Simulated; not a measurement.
Notes on a calculation: WC-type LaS

Level of theory: DFT, r²SCAN, scalar-relativistic, no spin polarisation; plane waves to 500 eV with PAW datasets, 10×10×10 k-mesh, Gaussian smearing of 0.05 eV; PAW files: the program's generated set soft_2.

The start was a prototype's sites filled with these elements. The Crystallography Open Database lists the compound in space group Fm-3m (rock salt), so this is a trial structure.

The start:

```
La S
1.0
     3.81245    0.00000    0.00000
    -1.90622    3.30167    0.00000
     0.00000    0.00000    3.72076
La S
1 1
Direct
  0.00000 0.00000 0.00000
  0.66667 0.33333 0.50000
```

The steps in volume:

| run | level | k-mesh | kind | V (Å³/atom) | P (GPa) | E − E(final) (meV/atom) | gap on the mesh (eV) |
| --- | --- | --- | --- | --- | --- | --- | --- |
| 1 | PBE, 420 eV | 6×6×6 | cell and atoms relaxed | 25.89 | 0.0 | – | metal |
| 2 | r²SCAN | 10×10×10 | shape and atoms relaxed, volume fixed | 25.89 | 0.4 | 0.2 | metal |
| 3 | r²SCAN | 10×10×10 | shape and atoms relaxed, volume fixed | 26.00 | 0.1 | 0.0 | metal |

Cell and atoms are those of this level's equilibrium.

The final structure (symmetry read at 0.01 Å). Symmetry: P-6m2, No. 187, hexagonal system. The conventional cell has a = 3.979 Å, b = 3.979 Å, c = 3.792 Å, α = 90.00°, β = 90.00°, γ = 120.00°. La (site symmetry -6m2) has 6 S at 2.98 Å as nearest neighbours. S (site symmetry -6m2) has 6 La at 2.98 Å as nearest neighbours. (Neighbours are counted to 15 % beyond the shortest distance.)

- At the final geometry the gap, band path included, is zero (metallic).
- The equation of state gives B0 = 72 GPa and B0′ = 4.0.
- Against the elements' standard states, run alike and uncorrected, the formation energy is -2.19 eV/atom.
- The runs in the table took roughly 1.6 core-minutes.

**Why it comes out so.**

The calculation's cell holds 17 valence electrons, an odd number. Without magnetic order each band takes two, so one stays part-filled and the crystal must be a metal. (Only strong correlation, outside this picture, could make a Mott insulator of it.) A formal count (La³⁺, S²⁻) leaves 1 electron a formula unit beyond the anions' closed shells. It goes into the bands above the anion p states, which fits the metal found.

For elements this heavy, spin–orbit coupling would shift levels and gaps; it isn't included here. Spin polarisation wasn't tried.
